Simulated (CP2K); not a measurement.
**SnS at PBE/DZVP: moving one setting at a time**

Which settings matter? One reference run, then one change at a time; some changes are unwise on purpose.

Program: CP2K 2026.2. Level of theory: PBE/DZVP, atoms fixed, no spin polarisation. These are calculated values, not measurements.

## (1) The starting structure

Symmetry: Fm-3m, No. 225, cubic system. The conventional cell has a = 5.807 Å, b = 5.807 Å, c = 5.807 Å, α = 90.00°, β = 90.00°, γ = 90.00°. Sn (site symmetry m-3m) has 6 S at 2.90 Å as nearest neighbours. S (site symmetry m-3m) is surrounded by 6 Sn at 2.90 Å.

As a file:

```
Sn S
1.0
     4.10626    0.00000    0.00000
     2.05313    3.55613    0.00000
     2.05313    1.18538    3.35275
Sn S
1 1
Direct
  0.00000 0.00000 0.00000
  0.50000 0.50000 0.50000
```

The structure type (rocksalt) is imposed and need not be the compound's stable one.

## (2) The reference run

A small atomic basis brings errors of its own in gap and pressure, and the grid adds noise to the pressure.

File run.inp:

```
&GLOBAL
 PROJECT run
 RUN_TYPE ENERGY_FORCE
 PRINT_LEVEL LOW
&END GLOBAL
&FORCE_EVAL
 METHOD QS
 STRESS_TENSOR ANALYTICAL
 &DFT
  BASIS_SET_FILE_NAME BASIS_MOLOPT
  POTENTIAL_FILE_NAME GTH_POTENTIALS
  &QS
   EXTRAPOLATION USE_GUESS
  &END QS
  &MGRID
   CUTOFF 350
   REL_CUTOFF 50
  &END MGRID
  &XC
   &XC_FUNCTIONAL PBE
   &END XC_FUNCTIONAL
  &END XC
  &KPOINTS
   SCHEME MONKHORST-PACK 5 5 5
   SYMMETRY F
   FULL_GRID F
  &END KPOINTS
  &SCF
   ADDED_MOS 8
   EPS_SCF 1e-6
   MAX_SCF 80
   &DIAGONALIZATION
   &END DIAGONALIZATION
   &MIXING
    METHOD BROYDEN_MIXING
    ALPHA 0.3
   &END MIXING
   &SMEAR
    METHOD FERMI_DIRAC
    ELECTRONIC_TEMPERATURE [K] 232
   &END SMEAR
   &PRINT
    &ITERATION_INFO
    &END ITERATION_INFO
   &END PRINT
  &END SCF
  &PRINT
   &BAND_STRUCTURE
    FILE_NAME bands.bs
    ADDED_MOS 6
    &KPOINT_SET
     UNITS B_VECTOR
     SPECIAL_POINT 0.00000000 0.00000000 0.00000000
     NPOINTS 0
    &END KPOINT_SET
    &KPOINT_SET
     UNITS B_VECTOR
     SPECIAL_POINT 0.50000000 0.00000000 0.50000000
     NPOINTS 0
    &END KPOINT_SET
    &KPOINT_SET
     UNITS B_VECTOR
     SPECIAL_POINT 0.62500000 0.25000000 0.62500000
     NPOINTS 0
    &END KPOINT_SET
    &KPOINT_SET
     UNITS B_VECTOR
     SPECIAL_POINT 0.37500000 0.37500000 0.75000000
     NPOINTS 0
    &END KPOINT_SET
    &KPOINT_SET
     UNITS B_VECTOR
     SPECIAL_POINT 0.50000000 0.50000000 0.50000000
     NPOINTS 0
    &END KPOINT_SET
    &KPOINT_SET
     UNITS B_VECTOR
     SPECIAL_POINT 0.50000000 0.25000000 0.75000000
     NPOINTS 0
    &END KPOINT_SET
    &KPOINT_SET
     UNITS B_VECTOR
     SPECIAL_POINT -0.06241900 -0.03133100 0.46883100
     NPOINTS 0
    &END KPOINT_SET
    &KPOINT_SET
     UNITS B_VECTOR
     SPECIAL_POINT 0.50000000 0.47500000 0.52500000
     NPOINTS 0
    &END KPOINT_SET
   &END BAND_STRUCTURE
  &END PRINT
 &END DFT
 &SUBSYS
  &CELL
   A 4.10626127 0.00000000 0.00000000
   B 2.05313063 3.55612657 0.00000000
   C 2.05313063 1.18537552 3.35274829
  &END CELL
  &COORD
   SCALED
   Sn 0.00000000 -0.00000000 -0.00000000
   S 0.50000000 0.50000000 0.50000000
  &END COORD
  &KIND Sn
   BASIS_SET DZVP-MOLOPT-SR-GTH
   POTENTIAL GTH-PBE
  &END KIND
  &KIND S
   BASIS_SET DZVP-MOLOPT-SR-GTH
   POTENTIAL GTH-PBE
  &END KIND
 &END SUBSYS
 &PRINT
  &STRESS_TENSOR
  &END STRESS_TENSOR
  &FORCES
  &END FORCES
 &END PRINT
&END FORCE_EVAL
```

Command:

```
$ cp2k.psmp -i run.inp
```

The program printed, shortened:

```text
[...]
 CP2K| version string:                                       CP2K version 2026.2
[...]
                             - Atoms:                                          2
[...]
                             - Spherical basis functions:                     26
[...]
 Number of electrons:                                                         10
[...]
     1 NoMix/Diag. 0.30E+00    0.4     0.29913053       -13.7450156724 -1.37E+01
[...]
    10 Broy./Diag. 0.30E+00    0.5     0.00000007       -13.7304765605 -6.26E-08
  *** SCF run converged in    10 steps ***
[...]
  Overlap energy of the core charge distribution:               0.00000000000245
  Self energy of the core charge distribution:                -31.63991171017524
  Core Hamiltonian energy:                                      6.98449212724309
  Hartree energy:                                              14.19551866601318
  Exchange-correlation energy:                                 -3.27057564356005
  Electronic entropic energy:                                  -0.00000000000000
  Fermi energy:                                                 0.19641866614703
  Total energy:                                               -13.73047656047659
  Total energy (extrapolated to T->0):                        -13.73047656047659
[...]
 ENERGY| Total FORCE_EVAL ( QS ) energy [hartree]            -13.730476339331055
 FORCES| Atomic forces [hartree/bohr]
 FORCES|   Atom     x               y               z               |f|
 FORCES|      1  8.08233952E-16  3.77605303E-16  4.32109553E-16   9.91234862E-16
 FORCES|      2 -5.08412101E-15  2.17186394E-15 -9.55346402E-15   1.10378419E-14
 FORCES| Sum    -4.27588706E-15  2.54946924E-15 -9.12135446E-15
 FORCES| Total atomic force                                       1.03914441E-14
 STRESS| Analytical stress tensor [bar]
 STRESS|                        x                   y                   z
 STRESS|      x        1.73322878282E+04   3.72102835336E-03   2.63116480400E-03
 STRESS|      y        3.72102835336E-03   1.73322652053E+04   7.38898461079E-02
 STRESS|      z        2.63116480400E-03   7.38898461079E-02   1.73323438184E+04
 STRESS| 1/3 Trace                                             1.73322989507E+04
 STRESS| Determinant                                           5.20677143563E+12
[...]
```

Wall time 6.7 s (2 threads of Arm Neoverse V1, shared host); peak memory 0.22 GiB.

Gap 0.03 eV; pressure 1.7 GPa.

## (3) Change: KPOINTS = 7x7x7

run.inp, as its differences from that of step 2:

```diff
@@ -23,3 +23,3 @@
   &KPOINTS
-   SCHEME MONKHORST-PACK 5 5 5
+   SCHEME MONKHORST-PACK 7 7 7
    SYMMETRY F
```

Command:

```
$ cp2k.psmp -i run.inp
```

The program printed, shortened:

```text
[...]
 CP2K| version string:                                       CP2K version 2026.2
[...]
                             - Atoms:                                          2
[...]
                             - Spherical basis functions:                     26
[...]
 Number of electrons:                                                         10
[...]
     1 NoMix/Diag. 0.30E+00    0.6     0.30144653       -13.7450156724 -1.37E+01
[...]
    10 Broy./Diag. 0.30E+00    0.7     0.00000008       -13.7294541713 -1.95E-08
  *** SCF run converged in    10 steps ***
[...]
  Overlap energy of the core charge distribution:               0.00000000000245
  Self energy of the core charge distribution:                -31.63991171017524
  Core Hamiltonian energy:                                      6.98968865389587
  Hartree energy:                                              14.19280062988486
  Exchange-correlation energy:                                 -3.27203174490758
  Electronic entropic energy:                                  -0.00000000000014
  Fermi energy:                                                 0.19557224627310
  Total energy:                                               -13.72945417129979
  Total energy (extrapolated to T->0):                        -13.72945417129972
[...]
 ENERGY| Total FORCE_EVAL ( QS ) energy [hartree]            -13.729453683752576
 FORCES| Atomic forces [hartree/bohr]
 FORCES|   Atom     x               y               z               |f|
 FORCES|      1  1.05630675E-16 -3.75109409E-17 -3.01790903E-16   3.21935800E-16
 FORCES|      2 -3.82158607E-15  2.37082663E-15 -4.80532073E-15   6.58152310E-15
 FORCES| Sum    -3.71595540E-15  2.33331569E-15 -5.10711163E-15
 FORCES| Total atomic force                                       6.73314754E-15
 STRESS| Analytical stress tensor [bar]
 STRESS|                        x                   y                   z
 STRESS|      x        2.00099737998E+04   3.74345472950E-03   2.64701709035E-03
 STRESS|      y        3.74345472950E-03   2.00099466702E+04   7.26068991396E-02
 STRESS|      z        2.64701709035E-03   7.26068991396E-02   2.00100350131E+04
 STRESS| 1/3 Trace                                             2.00099851610E+04
 STRESS| Determinant                                           8.01198817631E+12
[...]
```

Wall time 9.1 s (2 threads of Arm Neoverse V1, shared host); peak memory 0.22 GiB.

Against the reference run the gap moves by 0.00 eV and the energy by +13.9 meV/atom.

## (4) Change: KPOINTS = 2x2x2

run.inp, as its differences from that of step 3:

```diff
@@ -23,3 +23,3 @@
   &KPOINTS
-   SCHEME MONKHORST-PACK 7 7 7
+   SCHEME MONKHORST-PACK 2 2 2
    SYMMETRY F
```

Command:

```
$ cp2k.psmp -i run.inp
```

The program printed, shortened:

```text
[...]
 CP2K| version string:                                       CP2K version 2026.2
[...]
                             - Atoms:                                          2
[...]
                             - Spherical basis functions:                     26
[...]
 Number of electrons:                                                         10
[...]
     1 NoMix/Diag. 0.30E+00    0.2     1.96200023       -13.7450156724 -1.37E+01
[...]
     9 Broy./Diag. 0.30E+00    0.4     0.00000065       -13.7522273260 -2.20E-05
  *** SCF run converged in     9 steps ***
[...]
  Overlap energy of the core charge distribution:               0.00000000000245
  Self energy of the core charge distribution:                -31.63991171017524
  Core Hamiltonian energy:                                      6.94260199490897
  Hartree energy:                                              14.21025875858900
  Exchange-correlation energy:                                 -3.26517636927635
  Electronic entropic energy:                                  -0.00000000000000
  Fermi energy:                                                 0.20981524046707
  Total energy:                                               -13.75222732595118
  Total energy (extrapolated to T->0):                        -13.75222732595118
[...]
 ENERGY| Total FORCE_EVAL ( QS ) energy [hartree]            -13.752240449042045
 FORCES| Atomic forces [hartree/bohr]
 FORCES|   Atom     x               y               z               |f|
 FORCES|      1 -5.92104404E-16 -4.03316106E-16 -7.77268035E-16   1.05707006E-15
 FORCES|      2  4.70569718E-15  9.15759960E-15  9.32334443E-15   1.38899232E-14
 FORCES| Sum     4.11359278E-15  8.75428349E-15  8.54607640E-15
 FORCES| Total atomic force                                       1.29071510E-14
 STRESS| Analytical stress tensor [bar]
 STRESS|                        x                   y                   z
 STRESS|      x       -3.90704107684E+04  -3.83262721974E+04  -2.71006973580E+04
 STRESS|      y       -3.83262721974E+04   5.18438360737E+03  -1.56463207667E+04
 STRESS|      z       -2.71006973580E+04  -1.56463207667E+04   1.62481617213E+04
 STRESS| 1/3 Trace                                            -5.87928847990E+03
 STRESS| Determinant                                          -5.39037610548E+13
[...]
```

It took 4.9 s on 2 threads of Arm Neoverse V1, shared host; peak memory 0.22 GiB.

Against the reference run the gap moves by -0.02 eV and the energy by -296.1 meV/atom.

## (5) Change: ELECTRONIC_TEMPERATURE = 3000

run.inp, as its differences from that of step 4:

```diff
@@ -23,3 +23,3 @@
   &KPOINTS
-   SCHEME MONKHORST-PACK 2 2 2
+   SCHEME MONKHORST-PACK 5 5 5
    SYMMETRY F
@@ -39,3 +39,3 @@
     METHOD FERMI_DIRAC
-    ELECTRONIC_TEMPERATURE [K] 232
+    ELECTRONIC_TEMPERATURE [K] 3000
    &END SMEAR
```

Command:

```
$ cp2k.psmp -i run.inp
```

The program printed, shortened:

```text
[...]
 CP2K| version string:                                       CP2K version 2026.2
[...]
                             - Atoms:                                          2
[...]
                             - Spherical basis functions:                     26
[...]
 Number of electrons:                                                         10
[...]
     1 NoMix/Diag. 0.30E+00    0.3     0.29662122       -13.7450156724 -1.37E+01
[...]
    10 Broy./Diag. 0.30E+00    0.5     0.00000007       -13.7310453592 -4.56E-07
  *** SCF run converged in    10 steps ***
[...]
  Overlap energy of the core charge distribution:               0.00000000000245
  Self energy of the core charge distribution:                -31.63991171017524
  Core Hamiltonian energy:                                      6.98336088045418
  Hartree energy:                                              14.19751873909091
  Exchange-correlation energy:                                 -3.26982746092409
  Electronic entropic energy:                                  -0.00218580689995
  Fermi energy:                                                 0.19627514753489
  Total energy:                                               -13.73104535917958
  Total energy (extrapolated to T->0):                        -13.72995245572960
[...]
 ENERGY| Total FORCE_EVAL ( QS ) energy [hartree]            -13.731044490418730
 FORCES| Atomic forces [hartree/bohr]
 FORCES|   Atom     x               y               z               |f|
 FORCES|      1  2.16441612E-15  1.61038805E-15  9.80502034E-16   2.87044091E-15
 FORCES|      2 -1.51532892E-15  3.89030585E-15 -1.43781756E-15   4.41565631E-15
 FORCES| Sum     6.49087197E-16  5.50069390E-15 -4.57315523E-16
 FORCES| Total atomic force                                       5.55770501E-15
 STRESS| Analytical stress tensor [bar]
 STRESS|                        x                   y                   z
 STRESS|      x        1.67128571546E+04   3.66797144691E-03   2.59365222389E-03
 STRESS|      y        3.66797144691E-03   1.67128428946E+04   6.81125957760E-02
 STRESS|      z        2.59365222389E-03   6.81125957760E-02   1.67129141791E+04
 STRESS| 1/3 Trace                                             1.67128714094E+04
 STRESS| Determinant                                           4.66824042439E+12
[...]
```

Run time: 6.6 s. Hardware: 2 threads of Arm Neoverse V1, shared host; peak memory 0.22 GiB.

Against the reference run the gap moves by 0.00 eV and the energy by -7.7 meV/atom. At a high electronic temperature the free energy holds a large −TS term.

## (6) Change: ALPHA = 0.6

run.inp, as its differences from that of step 5:

```diff
@@ -35,3 +35,3 @@
     METHOD BROYDEN_MIXING
-    ALPHA 0.3
+    ALPHA 0.6
    &END MIXING
@@ -39,3 +39,3 @@
     METHOD FERMI_DIRAC
-    ELECTRONIC_TEMPERATURE [K] 3000
+    ELECTRONIC_TEMPERATURE [K] 232
    &END SMEAR
```

Command:

```
$ cp2k.psmp -i run.inp
```

The program printed, shortened:

```text
[...]
 CP2K| version string:                                       CP2K version 2026.2
[...]
                             - Atoms:                                          2
[...]
                             - Spherical basis functions:                     26
[...]
 Number of electrons:                                                         10
[...]
     1 NoMix/Diag. 0.60E+00    0.3     0.29913053       -13.7450156724 -1.37E+01
[...]
     9 Broy./Diag. 0.60E+00    0.5     0.00000001       -13.7304763105 -3.24E-07
  *** SCF run converged in     9 steps ***
[...]
  Overlap energy of the core charge distribution:               0.00000000000245
  Self energy of the core charge distribution:                -31.63991171017524
  Core Hamiltonian energy:                                      6.98449227406703
  Hartree energy:                                              14.19551875212904
  Exchange-correlation energy:                                 -3.27057562653851
  Electronic entropic energy:                                  -0.00000000000000
  Fermi energy:                                                 0.19641866267788
  Total energy:                                               -13.73047631051523
  Total energy (extrapolated to T->0):                        -13.73047631051523
[...]
 ENERGY| Total FORCE_EVAL ( QS ) energy [hartree]            -13.730476339331050
 FORCES| Atomic forces [hartree/bohr]
 FORCES|   Atom     x               y               z               |f|
 FORCES|      1  1.72471346E-15  9.82213133E-16  1.39931354E-15   2.42846815E-15
 FORCES|      2  1.80812193E-15  5.06535513E-15 -1.96538942E-15   5.72624511E-15
 FORCES| Sum     3.53283540E-15  6.04756826E-15 -5.66075882E-16
 FORCES| Total atomic force                                       7.02669551E-15
 STRESS| Analytical stress tensor [bar]
 STRESS|                        x                   y                   z
 STRESS|      x        1.73322918989E+04   3.72103893026E-03   2.63117336815E-03
 STRESS|      y        3.72103893026E-03   1.73322692761E+04   7.38898042865E-02
 STRESS|      z        2.63117336815E-03   7.38898042865E-02   1.73323478892E+04
 STRESS| 1/3 Trace                                             1.73323030214E+04
 STRESS| Determinant                                           5.20677510427E+12
[...]
```

It took 6.1 s on 2 threads of Arm Neoverse V1, shared host; peak memory 0.22 GiB.

Against the reference run the gap moves by 0.00 eV and the energy by 0.0 meV/atom.

## (7) Change: KPOINTS = 3x3x3

run.inp, as its differences from that of step 6:

```diff
@@ -23,3 +23,3 @@
   &KPOINTS
-   SCHEME MONKHORST-PACK 5 5 5
+   SCHEME MONKHORST-PACK 3 3 3
    SYMMETRY F
@@ -35,3 +35,3 @@
     METHOD BROYDEN_MIXING
-    ALPHA 0.6
+    ALPHA 0.3
    &END MIXING
```

Command:

```
$ cp2k.psmp -i run.inp
```

The program printed, shortened:

```text
[...]
 CP2K| version string:                                       CP2K version 2026.2
[...]
                             - Atoms:                                          2
[...]
                             - Spherical basis functions:                     26
[...]
 Number of electrons:                                                         10
[...]
     1 NoMix/Diag. 0.30E+00    0.2     1.93204949       -13.7450156724 -1.37E+01
[...]
    10 Broy./Diag. 0.30E+00    0.4     0.00000008       -13.7377795945 -4.57E-07
  *** SCF run converged in    10 steps ***
[...]
  Overlap energy of the core charge distribution:               0.00000000000245
  Self energy of the core charge distribution:                -31.63991171017524
  Core Hamiltonian energy:                                      6.95633550669297
  Hartree energy:                                              14.21022056614331
  Exchange-correlation energy:                                 -3.26442395712970
  Electronic entropic energy:                                  -0.00000000000000
  Fermi energy:                                                 0.20336343862011
  Total energy:                                               -13.73777959446622
  Total energy (extrapolated to T->0):                        -13.73777959446622
[...]
 ENERGY| Total FORCE_EVAL ( QS ) energy [hartree]            -13.737778859828559
 FORCES| Atomic forces [hartree/bohr]
 FORCES|   Atom     x               y               z               |f|
 FORCES|      1  2.21029715E-15  1.14074553E-15  7.69458330E-16   2.60360903E-15
 FORCES|      2  6.42814848E-15  9.13859968E-15  3.73840341E-15   1.17817977E-14
 FORCES| Sum     8.63844563E-15  1.02793452E-14  4.50786174E-15
 FORCES| Total atomic force                                       1.41636329E-14
 STRESS| Analytical stress tensor [bar]
 STRESS|                        x                   y                   z
 STRESS|      x        2.26821042304E+03   3.52587139087E-03   2.49316449822E-03
 STRESS|      y        3.52587139087E-03   2.26821843696E+03   2.54928956094E-02
 STRESS|      z        2.49316449822E-03   2.54928956094E-02   2.26821528048E+03
 STRESS| 1/3 Trace                                             2.26821471349E+03
 STRESS| Determinant                                           1.16695064894E+10
[...]
```

It took 5.5 s on 2 threads of Arm Neoverse V1, shared host; peak memory 0.22 GiB.

Against the reference run the gap moves by 0.00 eV and the energy by -99.4 meV/atom.

## (8) Change: BASIS_SET = DZVP-MOLOPT-GTH

run.inp, as its differences from that of step 7:

```diff
@@ -23,3 +23,3 @@
   &KPOINTS
-   SCHEME MONKHORST-PACK 3 3 3
+   SCHEME MONKHORST-PACK 5 5 5
    SYMMETRY F
@@ -105,3 +105,3 @@
   &KIND Sn
-   BASIS_SET DZVP-MOLOPT-SR-GTH
+   BASIS_SET DZVP-MOLOPT-GTH
    POTENTIAL GTH-PBE
@@ -109,3 +109,3 @@
   &KIND S
-   BASIS_SET DZVP-MOLOPT-SR-GTH
+   BASIS_SET DZVP-MOLOPT-GTH
    POTENTIAL GTH-PBE
```

Command:

```
$ cp2k.psmp -i run.inp
```

The program printed:

```text
[... start of the log left out ...]
 * /| |                                                                        *
 *******************************************************************************

 ===== Routine Calling Stack =====

            3 read_qs_kind
            2 create_qs_kind_set
            1 CP2K

Program received signal SIGABRT: Process abort signal.

Backtrace for this error:
#0  0x59b38cf7f957 in ???
#1  0x59b3ad834cac in __pthread_kill_implementation
#2  0x59b3ad7dbfb7 in raise
#3  0x59b3ad7c5d37 in abort
#4  0x59b38d652d83 in ???
#5  0x59b38d654297 in ???
#6  0x59b38d5a551b in ???
#7  0x59b38d28c01b in ???
#8  0x59b38d294daf in ???
#9  0x59b38d367903 in ???
#10  0x59b38d223803 in ???
#11  0x59b38d02546f in ???
#12  0x59b38d906783 in ???
#13  0x59b38d909d0b in ???
#14  0x59b38d020db3 in ???
#15  0x59b38d01ef13 in ???
#16  0x59b3ad7c6573 in __libc_start_call_main
#17  0x59b3ad7c6657 in __libc_start_main_impl
#18  0x59b38d01f06f in ???
#19  0xffffffffffffffff in ???
```

It took 0.28 s on 2 threads of Arm Neoverse V1, shared host; peak memory 0.13 GiB.

The program refused the job.

## (9) Results

| change | ends | gap (eV) | energy (meV/atom) | pressure (GPa) | time |
| --- | --- | --- | --- | --- | --- |
| none | converged | 0.03 | 0 | 1.7 | 6.7 s |
| KPOINTS = 7x7x7 | converged | 0.00 | +13.9 | +0.3 | 9.1 s |
| KPOINTS = 2x2x2 | converged | -0.02 | -296.1 | -2.3 | 4.9 s |
| ELECTRONIC_TEMPERATURE = 3000 | converged | 0.00 | -7.7 | -0.1 | 6.6 s |
| ALPHA = 0.6 | converged | 0.00 | 0.0 | 0.0 | 6.1 s |
| KPOINTS = 3x3x3 | converged | 0.00 | -99.4 | -1.5 | 5.5 s |
| BASIS_SET = DZVP-MOLOPT-GTH | refused | – | – | – | 0.28 s |

The first row holds values, the others changes from it. Keys are the program's: temperature in eV (tblite) or K (CP2K), cutoffs in Ry, CUTOFP in Å. Among the numerical settings, KPOINTS = 2x2x2 moves the energy most (-296.1 meV/atom). 1 of the 6 changes gave no result. The changed runs test settings; they are no properties of the crystal.
